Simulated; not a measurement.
The calculation used DFT PBE, scalar-relativistic, plane waves, PAW. All cells share a 420 eV cutoff and Γ-centred k meshes spaced at most about 0.3 Å⁻¹ (about 0.25 or finer for metals, 2π included). No spin polarisation.

These are static total energies at zero pressure.

**Question.** Which of these relaxed structures of Sn₂Te₃Se is the lowest in energy?
A. Space group P-3m1 (No. 164), trigonal, a = 4.426 Å, c = 10.702 Å. Sn has 6 Te at 3.05–3.19 Å; around Te on a site of symmetry -3m lie 6 Sn at 3.19 Å; Te on a site of symmetry 3m is surrounded by 3 Sn at 3.05 Å and 3 Se at 3.11 Å; Se is surrounded by 6 Te at 3.11 Å.
B. Space group P-6m2 (No. 187), hexagonal, a = 5.227 Å, c = 7.474 Å. Sn has 1 Sn at 3.38 Å, 3 Se at 3.46 Å, 9 Te at 3.46–3.65 Å and 1 Sn at 4.09 Å; Te on its first site is surrounded by 3 Te at 3.02 Å, 6 Sn at 3.65 Å and 2 Se at 3.74 Å; Te on its second site is surrounded by 3 Se at 3.02 Å, 6 Sn at 3.46 Å and 2 Te at 3.74 Å; Se is surrounded by 3 Te at 3.02 Å, 6 Sn at 3.46 Å and 2 Te at 3.74 Å; 1 more site not described.

**Answer.** A. The other, B, lies 274 meV/atom higher. B holds Te–Te nets (shortest 3.02 Å); in A the shortest Te–Te distance is 4.37 Å. Both come from invented guesses.

These runs have no spin–orbit coupling, which can matter for Te. Cells relaxed within their symmetry can be saddle points. Some candidate types were left out of the draw beforehand, so a known form may be missing.
